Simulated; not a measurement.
## One structure, 3 elements: Y3Ti, Y3Zr, Y3Hf

Plane-wave DFT with scalar-relativistic PAW potentials, cutoff 420 eV, Γ-centred meshes chosen by cell and gap, Gaussian smearing with energies taken to zero width. Every cell was relaxed (cell and atoms) in a run of its own, within the symmetry of its start. Functional: PBE.

All members share space group Pm-3n and the same sites; only the element on one set of sites changes (Ti, Zr, Hf). Members needn't be the stable form of their composition. Energies over the elements, where given, are against the elements' standard states in the same functional (H₂, N₂, O₂ and halogens uncorrected, Hg as a solid). The first member:

Space group Pm-3n (No. 223). a = 6.157 Å, b = 6.157 Å, c = 6.157 Å, α = 90.00°, β = 90.00°, γ = 90.00°
```json
{"atom": "Y", "site": "6c", "symmetry": "-4m.2", "x": "0.0000", "y": "0.5000", "z": "0.2500"}
{"atom": "Ti", "site": "2a", "symmetry": "m-3.", "x": "0.0000", "y": "0.0000", "z": "0.0000"}
```

Question: How do size, gap and binding change down the group?

Answer:
| compound | V (Å³/atom) | a (Å) | energy over elements (eV/atom) |
| --- | --- | --- | --- |
| Y3Ti | 29.18 | 6.157 | 0.439 |
| Y3Zr | 30.40 | 6.242 | 0.328 |
| Y3Hf | 30.22 | 6.230 | 0.392 |

Over the series the volume has no steady trend down the group (least for Ti); all are metallic on the mesh; none is bound against its elements in this structure, and Zr comes closest. Hf is no larger than Zr here (30.22 against 30.40 Å³/atom), as one expects from the lanthanide contraction and relativistic shrinking of 6s.

Spin-orbit coupling is left out, which matters for the bands of heavy elements.

Time and hardware: 7 timed runs behind this (inputs of 2 to 8 atoms) took 5.6 s to 1.7 min of wall time each (median 16 s), on 1 to 4 threads of various Arm Neoverse processors (where recorded). Launch command of the longest: `dft run input.yaml --threads 1 --pin off --max-ram 2560MiB --backend cpu --events-out ev --progress --plain --runs-dir out`. Some hosts were shared with other jobs. The program was a development build.
